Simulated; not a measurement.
# BeBr₂: frozen-core PAW against all-electron methods

```
Be Br
1.0
     0.00000    3.24223    3.24223
     3.24223    0.00000    3.24223
     3.24223    3.24223    0.00000
Be Br
1 2
Direct
  0.00000 0.00000 0.00000
  0.25000 0.25000 0.25000
  0.75000 0.75000 0.75000
```

Atom numbers follow the list: Be1, Br2, Br3.

The structure comes from a relaxation in the same program, started in the fluorite type, and has space group Fm-3m. Whether it is a known phase or the ground state wasn't checked.

All numbers are computed: DFT, PBE, PAW with the program's default frozen-core files, scalar-relativistic; DFT, PBE, all-electron LAPW, scalar-relativistic.

For PAW: a Γ-centred 12×12×12 k mesh, Fermi–Dirac smearing of 0.03 eV, cutoff 420 eV, no spin polarisation. LAPW targets a basis error of 0.5 meV/atom. The runs share mesh, smearing and spin set-up. Plane-wave (PAW) pressures include the program's estimate of the Pulay term.

Stress and pressure are positive in compression.

Levels count from the top of the valence band.

PAW results:

```tsv
quantity	PAW
pressure (GPa)	0.01
band gap (eV)	0.234
highest filled level at L (eV)	-2.720
lowest empty level at L (eV)	2.784
highest filled level at X (eV)	0.000
lowest empty level at X (eV)	0.970
highest filled level at Γ (eV)	-1.529
lowest empty level at Γ (eV)	0.234
```

Question: What does full-potential LAPW give for the same quantities?

Answer: 
| quantity | LAPW |
| --- | --- |
| pressure (GPa) | 0.00 |
| band gap (eV) | 0.239 |
| highest filled level at L (eV) | -2.719 |
| lowest empty level at L (eV) | 2.789 |
| highest filled level at X (eV) | 0.000 |
| lowest empty level at X (eV) | 0.976 |
| highest filled level at Γ (eV) | -1.528 |
| lowest empty level at Γ (eV) | 0.239 |

Run times: of two timed runs behind this (inputs of 3 atoms), the shorter needed 15 s of wall time and the longer 21 s, on one thread (processor not recorded). The program was a development build.
